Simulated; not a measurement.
# Structures of KMg2Ti: which is lowest?

Plane-wave DFT with scalar-relativistic PAW potentials, cutoff 420 eV, Γ-centred meshes chosen by cell and gap, Gaussian smearing with energies taken to zero width. Every cell was relaxed (cell and atoms) in a run of its own, within the symmetry of its start. Functional: PBE.

Relaxed structures (starts from databases or built by putting these elements on another compound's sites):
A. P6_3/mmc, 8 atoms in the computed cell, a = 3.227 Å, c = 22.993 Å; sites (symmetry × multiplicity) K -6m2 × 2, Mg 3m. × 4, Ti -3m. × 2; start: built
B. P4/mmm, 4 atoms in the computed cell, a = 5.773 Å, c = 3.079 Å; sites (symmetry × multiplicity) K 4/mmm × 1, Mg mmm. × 2, Ti 4/mmm × 1; start: built

Problem. Rank them by energy. Could pressure change the order?

Solution.
| structure | group | E − E(lowest) (meV/atom) | V (Å³/atom) | gap on mesh (eV) |
| --- | --- | --- | --- | --- |
| A | P6_3/mmc | 0.0 | 25.91 | 0.00 |
| B | P4/mmm | 152 | 25.65 | 0.00 |

A is lowest, 152 meV/atom under B. The two lowest differ in volume by under 3 %, too little for a first-order estimate of what pressure does to that pair (other pairs aren't weighed here); with rigid cells even 3 % in favour of the higher one would need about 31 GPa. Other structures may lie lower than all of these, and vibrations aren't counted.

Run times: of two timed runs behind this (PBE cell relaxation; inputs of 4 to 8 atoms), the shorter took 37 s of wall time and the longer 77 s, on one thread of Arm Neoverse V2. Launch command: `dft run input.yaml --threads 1 --pin off --max-ram 2560MiB --backend cpu --events-out ev --progress --plain --runs-dir out`. The hosts were shared with other jobs. The program was a development build.
